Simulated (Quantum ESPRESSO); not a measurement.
Crystal: ZrAs.

```
Zr As
1.0
     3.10380    0.00000    0.00000
    -1.55190    2.68797    0.00000
     0.00000    0.00000    5.40108
Zr As
1 1
Direct
  0.00000 0.00000 0.00000
  0.00000 0.00000 0.50000
```

The cell was built by a generator and needn't be a form met in nature.

```yaml
Program: Quantum ESPRESSO 7.5
Task: single point
Functional: PBE
Potentials_or_basis: SSSP 1.3 efficiency PBE
Cutoff: 748 eV
Density_cutoff: 5987 eV
k_mesh: 10 × 10 × 5
Occupations: fermi-dirac, width 0.05 eV
Spin: no spin polarisation
```

On this cell: pressure 0.1 GPa; largest force under 0.003 eV/Å; band gap on the k mesh none (metal or under the smearing width).

The same run follows on a disturbed copy (atoms moved at random, drawn with an rms of 0.05 Å):

```
Zr As
1.0
     3.10380    0.00000    0.00000
    -1.55190    2.68797    0.00000
     0.00000    0.00000    5.40108
Zr As
1 1
Direct
  0.98796 0.00141 0.00167
  0.01482 0.02166 0.49756
```

Task: What does the disturbed cell give?

Result: The energy (extrapolated to zero smearing) moves by -0.4 meV/atom; pressure 0.0 GPa; largest force 0.229 eV/Å; band gap on the k mesh none (metal or under the smearing width).

Forces on the atoms (eV/Å):
```
Zr  -0.056 -0.060 -0.213
As   0.056  0.060  0.213
```

Stress tensor (GPa, compression positive):
```
 0.18  0.00  0.07
 0.00  0.19  0.07
 0.07  0.07 -0.31
```

Of two timed runs behind this (PBE single point; inputs of 2 atoms), the shorter took 23 s of wall time and the longer 1.9 min, on one thread of Arm Neoverse V1. Launch command: `OMP_NUM_THREADS=1 pw.x -in pw.in > pw.out`. The hosts were shared with other jobs, which can slow a run.
